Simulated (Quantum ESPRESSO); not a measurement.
# HfO2 (Fm-3m): a volume series of phonon spectra, part 2 of 8

Wanted: mode Grüneisen parameters of HfO2 and a free-energy fit over volumes.

Quantum ESPRESSO 7.5; DFT PBEsol, scalar-relativistic, plane waves, PseudoDojo norm-conserving pseudopotentials.

So far. Step 2 (A first coarse run): The start is under -13 GPa at this level and looks like an insulator or semiconductor on this mesh.

### Step 3. Finding the static equilibrium

The vibrations must be taken about the equilibrium of this functional, not about the starting cell, so the structure is relaxed.

File relax.in:

```
&control
   calculation = 'vc-relax'
   prefix = 'x'
   outdir = './tmp'
   pseudo_dir = './pseudo'
   tprnfor = .true.
   tstress = .true.
   forc_conv_thr = 2.0d-05
   etot_conv_thr = 1.0d-07
   nstep = 40
/
&system
   ibrav = 0
   nat = 3
   ntyp = 2
   ecutwfc = 84.0
   occupations = 'fixed'
   nbnd = 14
/
&electrons
   conv_thr = 1.0d-11
   mixing_beta = 0.7
   electron_maxstep = 100
/
&ions
/
&cell
   press_conv_thr = 0.1
/
ATOMIC_SPECIES
 Hf    178.4900  Hf.upf
 O      15.9990  O.upf
CELL_PARAMETERS angstrom
     0.000000000    2.557500000    2.557500000
     2.557500000    0.000000000    2.557500000
     2.557500000    2.557500000    0.000000000
ATOMIC_POSITIONS crystal
 Hf     0.000000000   0.000000000   0.000000000
 O      0.250000000   0.250000000   0.250000000
 O      0.750000000   0.750000000   0.750000000
K_POINTS automatic
 8 8 8 0 0 0
```

The run is started by

```console
$ OMP_NUM_THREADS=1 mpirun -n 8 pw.x -nk 8 -in relax.in > relax.out
```

The program printed:

```text
[banner, memory and clock lines left out]
Program PWSCF v.7.5

     Message from routine setup:
     using ibrav=0 with symmetry is DISCOURAGED, use correct ibrav instead

     G-vector sticks info

     bravais-lattice index     =            0
     lattice parameter (alat)  =       6.8349  a.u.
     unit-cell volume          =     225.7738 (a.u.)^3
     number of atoms/cell      =            3
     number of atomic types    =            2
     number of electrons       =        24.00
     number of Kohn-Sham states=           14
     kinetic-energy cutoff     =      84.0000  Ry
     charge density cutoff     =     336.0000  Ry
     scf convergence threshold =      1.0E-11
     mixing beta               =       0.7000
     number of iterations used =            8  plain     mixing
     energy convergence thresh.=      1.0E-07
     force convergence thresh. =      2.0E-05
     press convergence thresh. =      1.0E-01
     Exchange-correlation= PBESOL
                           (   1   4  10   8   0   0   0)
     nstep                     =           40

     celldm(1)=   6.834858  celldm(2)=   0.000000  celldm(3)=   0.000000
     celldm(4)=   0.000000  celldm(5)=   0.000000  celldm(6)=   0.000000

     crystal axes: (cart. coord. in units of alat)
               a(1) = (   0.000000   0.707107   0.707107 )
               a(2) = (   0.707107   0.000000   0.707107 )
               a(3) = (   0.707107   0.707107   0.000000 )

     reciprocal axes: (cart. coord. in units 2 pi/alat)
               b(1) = ( -0.707107  0.707107  0.707107 )
               b(2) = (  0.707107 -0.707107  0.707107 )
               b(3) = (  0.707107  0.707107 -0.707107 )

     PseudoPot. # 1 for Hf read from file:
     ./pseudo/Hf.upf
     Pseudo is Norm-conserving + core correction, Zval = 12.0
     Using radial grid of 1656 points,  8 beta functions with:
                l(1) =   0
                l(2) =   0
                l(3) =   1
                l(4) =   1
                l(5) =   2
                l(6) =   2
                l(7) =   3
                l(8) =   3

     PseudoPot. # 2 for O  read from file:
     ./pseudo/O.upf
     Pseudo is Norm-conserving + core correction, Zval =  6.0
     Using radial grid of  936 points,  5 beta functions with:
                l(1) =   0
                l(2) =   0
                l(3) =   1
                l(4) =   1
                l(5) =   2

     atomic species   valence    mass     pseudopotential
     Hf               12.00   178.49000     Hf( 1.00)
     O                 6.00    15.99900     O ( 1.00)

     48 Sym. Ops., with inversion, found

   Cartesian axes

     site n.     atom                  positions (alat units)
         1        Hf     tau(   1) = (   0.0000000   0.0000000   0.0000000  )
         2        O      tau(   2) = (   0.3535534   0.3535534   0.3535534  )
         3        O      tau(   3) = (   1.0606602   1.0606602   1.0606602  )

     number of k points=    29
                       cart. coord. in units 2pi/alat
        k(    1) = (   0.0000000   0.0000000   0.0000000), wk =   0.0039062
        k(    2) = (   0.0883883   0.0883883  -0.0883883), wk =   0.0312500
        k(    3) = (   0.1767767   0.1767767  -0.1767767), wk =   0.0312500
        k(    4) = (   0.2651650   0.2651650  -0.2651650), wk =   0.0312500
        k(    5) = (  -0.3535534  -0.3535534   0.3535534), wk =   0.0156250
        k(    6) = (   0.1767767   0.0000000   0.0000000), wk =   0.0234375
        k(    7) = (   0.2651650   0.0883883  -0.0883883), wk =   0.0937500
        k(    8) = (   0.3535534   0.1767767  -0.1767767), wk =   0.0937500
        k(    9) = (  -0.2651650  -0.4419417   0.4419417), wk =   0.0937500
        k(   10) = (  -0.1767767  -0.3535534   0.3535534), wk =   0.0937500
        k(   11) = (  -0.0883883  -0.2651650   0.2651650), wk =   0.0937500
        k(   12) = (   0.0000000  -0.1767767   0.1767767), wk =   0.0468750
        k(   13) = (   0.3535534   0.0000000   0.0000000), wk =   0.0234375
        k(   14) = (   0.4419417   0.0883883  -0.0883883), wk =   0.0937500
        k(   15) = (  -0.1767767  -0.5303301   0.5303301), wk =   0.0937500
        k(   16) = (  -0.0883883  -0.4419417   0.4419417), wk =   0.0937500
[...]
Dense  grid:    23505 G-vectors     FFT dimensions: (  40,  40,  40)

     Initial potential from superposition of free atoms

     starting charge      23.9983, renormalised to      24.0000
     Starting wfcs are   18 randomized atomic wfcs

     per-process dynamical memory:    23.1 Mb

     Self-consistent Calculation

     iteration #  1     ecut=    84.00 Ry     beta= 0.70
     Davidson diagonalization with overlap
     ethr =  1.00E-02,  avg # of iterations =  2.0

     total energy              =    -178.65690504 Ry
     estimated scf accuracy    <       1.01866089 Ry

     iteration #  2     ecut=    84.00 Ry     beta= 0.70
     Davidson diagonalization with overlap
     ethr =  4.24E-03,  avg # of iterations =  4.2

     total energy              =    -178.85964398 Ry
     estimated scf accuracy    <       1.52869494 Ry

     iteration #  3     ecut=    84.00 Ry     beta= 0.70
     Davidson diagonalization with overlap
     ethr =  4.24E-03,  avg # of iterations =  2.5

     total energy              =    -179.12843981 Ry
     estimated scf accuracy    <       0.01505720 Ry

     iteration #  4     ecut=    84.00 Ry     beta= 0.70
     Davidson diagonalization with overlap
     ethr =  6.27E-05,  avg # of iterations =  5.2

     total energy              =    -179.14785934 Ry
     estimated scf accuracy    <       0.08410457 Ry

     iteration #  5     ecut=    84.00 Ry     beta= 0.70
     Davidson diagonalization with overlap
     ethr =  6.27E-05,  avg # of iterations =  3.4

     total energy              =    -179.16224804 Ry
     estimated scf accuracy    <       0.00734320 Ry

     iteration #  6     ecut=    84.00 Ry     beta= 0.70
     Davidson diagonalization with overlap
     ethr =  3.06E-05,  avg # of iterations =  2.4

     total energy              =    -179.14757477 Ry
     estimated scf accuracy    <       0.02838620 Ry

     iteration #  7     ecut=    84.00 Ry     beta= 0.70
     Davidson diagonalization with overlap
     ethr =  3.06E-05,  avg # of iterations =  4.8

     total energy              =    -179.15497851 Ry
     estimated scf accuracy    <       0.00085046 Ry

     iteration #  8     ecut=    84.00 Ry     beta= 0.70
     Davidson diagonalization with overlap
     ethr =  3.54E-06,  avg # of iterations =  3.4

     total energy              =    -179.15438022 Ry
     estimated scf accuracy    <       0.00156021 Ry

[...]
Using radial grid of  936 points,  5 beta functions with:
                l(1) =   0
                l(2) =   0
                l(3) =   1
                l(4) =   1
                l(5) =   2

     atomic species   valence    mass     pseudopotential
     Hf               12.00   178.49000     Hf( 1.00)
     O                 6.00    15.99900     O ( 1.00)

     48 Sym. Ops., with inversion, found

   Cartesian axes

     site n.     atom                  positions (alat units)
         1        Hf     tau(   1) = (  -0.0000000   0.0000000   0.0000000  )
         2        O      tau(   2) = (   0.3470998   0.3470998   0.3470998  )
         3        O      tau(   3) = (   1.0412995   1.0412995   1.0412995  )

     number of k points=    29
                       cart. coord. in units 2pi/alat
[...]
k(   22) = (   0.3601270   0.1800635   0.0000000), wk =   0.0937500
        k(   23) = (  -0.2700952  -0.4501587   0.6302222), wk =   0.1875000
        k(   24) = (  -0.1800635  -0.3601270   0.5401904), wk =   0.0937500
        k(   25) = (  -0.1800635  -0.5401904   0.7202539), wk =   0.0937500
        k(   26) = (  -0.0900317  -0.4501587   0.6302222), wk =   0.1875000
        k(   27) = (   0.0000000  -0.3601270   0.5401904), wk =   0.0937500
        k(   28) = (  -0.7202539   0.1800635   0.0000000), wk =   0.0468750
        k(   29) = (  -0.7202539   0.3601270   0.0000000), wk =   0.0234375

     Dense  grid:    22219 G-vectors     FFT dimensions: (  40,  40,  40)

     Initial potential from superposition of free atoms

     starting charge      23.9983, renormalised to      24.0000
     Starting wfcs are   18 randomized atomic wfcs

     per-process dynamical memory:    22.6 Mb

     Self-consistent Calculation

[...]
total energy              =    -179.16041789 Ry
[...]
iteration # 20     ecut=    84.00 Ry     beta= 0.70
     Davidson diagonalization with overlap
     ethr =  1.00E-13,  avg # of iterations =  2.8

     total energy              =    -179.16041789 Ry
     estimated scf accuracy    <          8.5E-12 Ry

     iteration # 21     ecut=    84.00 Ry     beta= 0.70
     Davidson diagonalization with overlap
     ethr =  1.00E-13,  avg # of iterations =  3.3

     total energy              =    -179.16041789 Ry
     estimated scf accuracy    <          1.7E-11 Ry

     iteration # 22     ecut=    84.00 Ry     beta= 0.70
     Davidson diagonalization with overlap
     ethr =  1.00E-13,  avg # of iterations =  1.2

     total energy              =    -179.16041789 Ry
     estimated scf accuracy    <          4.5E-12 Ry

     iteration # 23     ecut=    84.00 Ry     beta= 0.70
     Davidson diagonalization with overlap
     ethr =  1.00E-13,  avg # of iterations =  2.8

     total energy              =    -179.16041789 Ry
     estimated scf accuracy    <          6.5E-12 Ry

     iteration # 24     ecut=    84.00 Ry     beta= 0.70
     Davidson diagonalization with overlap
     ethr =  1.00E-13,  avg # of iterations =  1.0

     total energy              =    -179.16041789 Ry
     estimated scf accuracy    <          3.5E-12 Ry

     iteration # 25     ecut=    84.00 Ry     beta= 0.70
     Davidson diagonalization with overlap
     ethr =  1.00E-13,  avg # of iterations =  1.0

     total energy              =    -179.16041789 Ry
     estimated scf accuracy    <          1.6E-12 Ry

     iteration # 26     ecut=    84.00 Ry     beta= 0.70
     Davidson diagonalization with overlap
     ethr =  1.00E-13,  avg # of iterations =  1.0

     total energy              =    -179.16041789 Ry
     estimated scf accuracy    <          3.4E-13 Ry

     iteration # 27     ecut=    84.00 Ry     beta= 0.70
     Davidson diagonalization with overlap
     ethr =  1.00E-13,  avg # of iterations =  1.0

     End of self-consistent calculation

          k = 0.0000 0.0000 0.0000 (  2733 PWs)   bands (ev):

[...]
k = 0.1801 0.1801-0.1801 (  2776 PWs)   bands (ev):

[...]
k = 0.2701 0.2701-0.2701 (  2797 PWs)   bands (ev):

[...]
k = 0.1801 0.0000-0.0000 (  2766 PWs)   bands (ev):

[...]
k = 0.2701 0.0900-0.0900 (  2777 PWs)   bands (ev):

[...]
k = 0.3601 0.1801-0.1801 (  2782 PWs)   bands (ev):

[...]
k = 0.0000-0.1801 0.1801 (  2764 PWs)   bands (ev):

[...]
k = 0.3601 0.0000-0.0000 (  2786 PWs)   bands (ev):

[...]
k = 0.4502 0.0900-0.0900 (  2777 PWs)   bands (ev):

[...]
k =-0.1801-0.5402 0.5402 (  2783 PWs)   bands (ev):

[...]
k =-0.0900-0.4502 0.4502 (  2777 PWs)   bands (ev):

[...]
k = 0.0000-0.3601 0.3601 (  2778 PWs)   bands (ev):

[...]
k = 0.5402 0.0000-0.0000 (  2794 PWs)   bands (ev):

[...]
k =-0.0900-0.6302 0.6302 (  2786 PWs)   bands (ev):

[...]
k = 0.0000-0.5402 0.5402 (  2784 PWs)   bands (ev):

[...]
k =-0.7203-0.0000 0.0000 (  2778 PWs)   bands (ev):

[...]
k = 0.3601 0.1801 0.0000 (  2771 PWs)   bands (ev):

   -48.1999 -17.0423 -16.8366 -16.7791  -4.8759  -3.6853   7.6817   8.1480
[...]
k =-0.2701-0.4502 0.6302 (  2776 PWs)   bands (ev):

   -48.1952 -17.1270 -16.9015 -16.8024  -4.4759  -3.8306   7.6706   8.2501
[...]
k =-0.1801-0.3601 0.5402 (  2774 PWs)   bands (ev):

   -48.1932 -17.1601 -16.9273 -16.8140  -4.4066  -3.7741   7.6663   8.0688
[...]
k =-0.1801-0.5402 0.7203 (  2774 PWs)   bands (ev):

   -48.1932 -17.1593 -16.9006 -16.8404  -4.1385  -4.0460   6.9648   8.2858
     8.8961  10.9658  11.5295  11.6535  17.1329  17.9410

          k =-0.0900-0.4502 0.6302 (  2773 PWs)   bands (ev):

   -48.1913 -17.1347 -16.9897 -16.8492  -4.1297  -3.9101   6.9720   8.0132
     9.4366  10.4044  11.3509  12.1740  17.3082  18.0482

          k = 0.0000-0.3601 0.5402 (  2764 PWs)   bands (ev):

   -48.1921 -17.0867 -17.0283 -16.8307  -4.1589  -3.9385   7.4418   7.7796
     9.5893   9.9145  11.4699  11.9233  17.3013  18.0334

          k =-0.7203 0.1801 0.0000 (  2794 PWs)   bands (ev):

   -48.1905 -17.2025 -16.9270 -16.8688  -4.1838  -3.7992   6.3275   8.5364
     9.3963  10.7675  11.1565  12.5963  16.9363  18.2678

          k =-0.7203 0.3601 0.0000 (  2780 PWs)   bands (ev):

   -48.1905 -17.0671 -17.0671 -16.8702  -3.9876  -3.9876   7.2139   7.4347
    10.0485  10.0485  11.2352  12.4817  17.5760  17.9694

     highest occupied, lowest unoccupied level (ev):    12.7011   16.4835

!    total energy              =    -179.16041789 Ry
     estimated scf accuracy    <          3.2E-14 Ry

     The total energy is the sum of the following terms:
     one-electron contribution =     -24.17619322 Ry
     hartree contribution      =      27.02605467 Ry
     xc contribution           =     -45.04343505 Ry
     ewald contribution        =    -136.96684428 Ry

     convergence has been achieved in  27 iterations

     Forces acting on atoms (cartesian axes, Ry/au):

     atom    1 type  1   force =     0.00000000    0.00000000    0.00000000
     atom    2 type  2   force =     0.00000000    0.00000000   -0.00000000
     atom    3 type  2   force =    -0.00000000   -0.00000000    0.00000000

     Total force =     0.000000     Total SCF correction =     0.000000

     Computing stress (Cartesian axis) and pressure

          total   stress  (Ry/bohr**3)                   (kbar)     P=       -0.26
  -0.00000178  -0.00000000   0.00000000           -0.26       -0.00        0.00
  -0.00000000  -0.00000178  -0.00000000           -0.00       -0.26       -0.00
   0.00000000  -0.00000000  -0.00000178            0.00       -0.00       -0.26

     XML data file, charge density, pseudopotentials, collected wavefunctions
```

Wall time 27 s (8 MPI ranks of Arm Neoverse V1, shared host).

Step by step:

```csv
step,energy less that of the first step (eV),largest force (eV/Å),volume (Å³)
1,0.0000,0.0000,33.46
2,-0.0734,0.0000,31.25
3,-0.0778,0.0000,31.70
4,-0.0778,0.0000,31.66
5,-0.0778,0.0000,31.66
6,-0.0775,0.0000,31.66
```

```csv
"conventional cell, symmetrised",before,after,change
a (Å),5.115,5.022,-1.8 %
b (Å),5.115,5.022,-1.8 %
c (Å),5.115,5.022,-1.8 %
volume (Å³/atom),11.15,10.55,-5.4 %
```

The relaxed structure:

```
CELL_PARAMETERS angstrom
0.00000 2.51082 2.51082
2.51082 0.00000 2.51082
2.51082 2.51082 0.00000
ATOMIC_POSITIONS crystal
Hf 0.00000 0.00000 0.00000
O 0.25000 0.25000 0.25000
O 0.75000 0.75000 0.75000
```

This step gave:

```yaml
volume_per_atom: 10.55 Å³
pressure: -0.02600 GPa
gap_on_the_k_mesh: 3.782 eV
```

After the last step pw.x solved the final cell once more on a basis chosen for it, which moves the energy without moving the atoms.

(Continued in part 3 of 8.)

[Logs are printed without paths, hosts, clocks, repeated set-up lines and the standing remarks that a program may print on its own settings, such as how far it seeks lower states.]

[Hosts, paths, dates, database ids (printed as entryN), source tags and the programs' standing remarks are cut or masked in the printed files.]

[A step with changed settings may run another functional than the one named; its input shows which.]

[Of the runs on displaced cells, only some may be shown.]
